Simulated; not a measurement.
Cu₂Cl₃: from a trial structure to a relaxed crystal

These are results of an electronic-structure code, DFT PBE, scalar-relativistic, plane waves, PAW, not measurements.

Cu₂Cl₃ was placed on the sites of a reported Mg3P2 cell (Pn-3m, No. 224), with Cu in place of P, Cl in place of Mg, at a guessed volume.

Input of the last, converged step (default PAW datasets):

```yaml
crystal:
  lattice:
    - [5.988207216, 0.0, 0.0]
    - [0.0, 5.988207216, 0.0]
    - [0.0, 0.0, 5.988207216]
  atoms:
    - { symbol: Cu, position: [0.25, 0.25, 0.25], spin: 0.16 }
    - { symbol: Cu, position: [0.25, 0.75, 0.75], spin: 0.16 }
    - { symbol: Cu, position: [0.75, 0.75, 0.25], spin: 0.16 }
    - { symbol: Cu, position: [0.75, 0.25, 0.75], spin: 0.16 }
    - { symbol: Cl, position: [0.0, 0.5, 0.5] }
    - { symbol: Cl, position: [0.0, 0.5, 0.0] }
    - { symbol: Cl, position: [0.5, 0.0, 0.5] }
    - { symbol: Cl, position: [0.0, 0.0, 0.5] }
    - { symbol: Cl, position: [0.5, 0.0, 0.0] }
    - { symbol: Cl, position: [0.5, 0.5, 0.0] }
basis:
  ecutwfc: 420
kpoints:
  mp_grid: { grid: [6, 6, 6] }
hamiltonian:
  xc: pbe
scf:
  occupations: { method: gaussian, width: 0.1 }
output:
  forces: true
  stress: true
  eigenvalues: true
  populations: true
magnetization:
  spin_polarized: true
relax:
  adjacent_minimum: "off"
  f_tol: 0.01
  max_steps: 80
  cell: { stress_tol: 0.05 }
```

Launched as:

```bash
dft run input.yaml --threads 1 --pin off --max-ram 2560MiB --backend cpu --events-out ev --progress --plain --runs-dir out
```

Time: 3.7 min on 1 thread of Arm Neoverse V1 (shared host), peak memory 0.77 GiB.

End of the output:

```
--- Stress (GPa, compression-positive) ---
        0.007815       0.000000       0.000000
        0.000000       0.007815       0.000000
        0.000000       0.000000       0.007815
  P = ⅓ Tr σ = 0.0078 GPa (0.078 kbar)
  k-point 0 ↑: bands = ["-105.8662", "-105.8662", "-105.8662", "-105.8662", "-63.3145", "-63.3145", "-63.3144", "-63.3144", "-63.3144", "-63.3144", "-63.3144", "-63.3144", "-63.1996", "-63.1995", "-63.1995", "-63.1995", "-10.5350", "-9.9115", "-9.9115", "-9.0907", "-9.0907", "-8.7224", "-0.5272", "-0.5272", "-0.5272", "0.4201", "0.4201", "0.4201", "1.6016", "1.6016", "1.6016", "1.9847", "1.9847", "1.9847", "3.0503", "3.0503", "3.0503", "3.8449", "3.9280", "3.9280", "3.9280", "3.9492", "3.9492", "4.0579", "4.0579", "4.0579", "4.1337", "4.1337", "4.1994", "4.1994", "4.1994", "4.4254", "4.4254", "4.4254", "5.0988", "5.0988", "5.0988", "5.5043", "5.5043", "5.5043", "6.8921", "8.5674", "8.9341", "8.9341", "8.9341", "11.4427", "11.4427", "11.4427", "13.0473", "13.0473", "13.9285", "13.9285"]
  k-point 1 ↑: bands = ["-105.8662", "-105.8662", "-105.8662", "-105.8662", "-63.3145", "-63.3145", "-63.3144", "-63.3144", "-63.3144", "-63.3144", "-63.3144", "-63.3144", "-63.1996", "-63.1995", "-63.1995", "-63.1995", "-10.4922", "-9.9490", "-9.8640", "-9.1551", "-9.0769", "-8.7643", "-0.4778", "-0.4778", "-0.3130", "0.3726", "0.3726", "0.6159", "1.6075", "1.6075", "1.6364", "1.8776", "1.9211", "1.9211", "2.9410", "3.0955", "3.0955", "3.6076", "3.8800", "3.9349", "3.9496", "3.9496", "3.9568", "4.0511", "4.0642", "4.0642", "4.0659", "4.1500", "4.1782", "4.2032", "4.2032", "4.3661", "4.3661", "4.4602", "5.0478", "5.0950", "5.0950", "5.2317", "5.4882", "5.4882", "7.1943", "8.7599", "8.9634", "9.0730", "9.0730", "11.2071", "11.6392", "11.6392", "12.4625", "13.4082", "13.5467", "13.7487"]
  k-point 2 ↑: bands = ["-105.8662", "-105.8662", "-105.8662", "-105.8662", "-63.3145", "-63.3145", "-63.3144", "-63.3144", "-63.3144", "-63.3144", "-63.3144", "-63.3144", "-63.1996", "-63.1995", "-63.1995", "-63.1995", "-10.3743", "-10.0570", "-9.7297", "-9.3226", "-9.0344", "-8.8613", "-0.3520", "-0.3520", "0.2478", "0.2478", "0.2695", "1.1535", "1.5801", "1.6266", "1.6266", "1.7617", "1.7984", "1.7984", "2.5558", "2.7663", "3.2012", "3.2012", "3.9202", "3.9487", "3.9775", "3.9787", "3.9787", "4.0321", "4.0625", "4.0625", "4.0656", "4.1284", "4.2098", "4.2098", "4.2120", "4.2499", "4.2499", "4.5970", "4.7193", "4.9244", "5.0908", "5.0908", "5.4590", "5.4590", "7.8151", "8.7990", "9.3861", "9.3861", "9.4114", "10.6947", "11.8246", "12.0499", "12.0499", "12.5857", "13.5012", "13.5012"]
  k-point 19 ↓: bands = ["-105.6826", "-105.6826", "-105.6826", "-105.6826", "-63.1066", "-63.1066", "-63.1066", "-63.1065", "-63.1065", "-63.1065", "-63.1065", "-63.1065", "-63.0783", "-63.0783", "-63.0783", "-63.0783", "-9.5693", "-9.5693", "-9.5693", "-9.5087", "-9.5087", "-9.5087", "0.3931", "1.2155", "1.3803", "1.3803", "1.3803", "1.6135", "1.6135", "1.6135", "1.7564", "1.7564", "2.1259", "2.1259", "2.1259", "2.1679", "2.1679", "2.1679", "2.3079", "2.3079", "4.0295", "4.0682", "4.0682", "4.0685", "4.0685", "4.0685", "4.1073", "4.1073", "4.1073", "4.2661", "4.2661", "4.2661", "4.4580", "4.4580", "4.4580", "5.2565", "5.2565", "5.2565", "5.2822", "5.2822", "9.3127", "9.3127", "9.3127", "10.1280", "10.9142", "10.9142", "10.9142", "11.3885", "14.1021", "14.1021", "14.1619", "14.1619"]
--- Relaxed structure (1 steps of the walk, 1 accepted, 1 SCFs on fresh bases) ---
  F+E_penalty+E_count = -32978.80861268 eV   max|allowed force component| = 3.065e-18 eV/Å   (the final SCF, on the basis selected at the relaxed cell)
  cell:  # Å, volume = 214.7289 Å³
    - [5.988207, 0.0, 0.0]
    - [0.0, 5.988207, 0.0]
    - [0.0, 0.0, 5.988207]
  atoms:
    - { symbol: Cu, position: [0.25, 0.25, 0.25] }
    - { symbol: Cu, position: [0.25, 0.75, 0.75] }
    - { symbol: Cu, position: [0.75, 0.75, 0.25] }
    - { symbol: Cu, position: [0.75, 0.25, 0.75] }
    - { symbol: Cl, position: [0.0, 0.5, 0.5] }
    - { symbol: Cl, position: [0.0, 0.5, 0.0] }
    - { symbol: Cl, position: [0.5, 0.0, 0.5] }
    - { symbol: Cl, position: [0.0, 0.0, 0.5] }
    - { symbol: Cl, position: [0.5, 0.0, 0.0] }
    - { symbol: Cl, position: [0.5, 0.5, 0.0] }
--- Löwdin populations: 10 sites ---
  site symbol q [e]    m [muB]
     0     Cu     18.2530     0.1347
     1     Cu     18.2530     0.1347
     2     Cu     18.2530     0.1347
     3     Cu     18.2530     0.1347
     4     Cl      7.4150     0.0829
     5     Cl      7.4150     0.0829
     6     Cl      7.4150     0.0829
     7     Cl      7.4150     0.0829
     8     Cl      7.4150     0.0829
     9     Cl      7.4150     0.0829
  spilling = 0.004220 (of n_electrons = 118.000000)
```

Absolute energies hang on the potentials; compare differences alone.

The result has space group Pn-3m (No. 224). Cu has 6 Cl at 2.59 Å; Cl has 4 Cu at 2.59 Å and 4 Cl at 2.99 Å.

Against the elements it lies at -0.14 eV/atom. Energies over the elements count from the elements' standard structures at the same level (Cl₂ as a molecule), with no empirical corrections.

For metals, differences of a few meV/atom aren't resolved.

Symmetry constrained the relaxation, so the result can be a saddle point.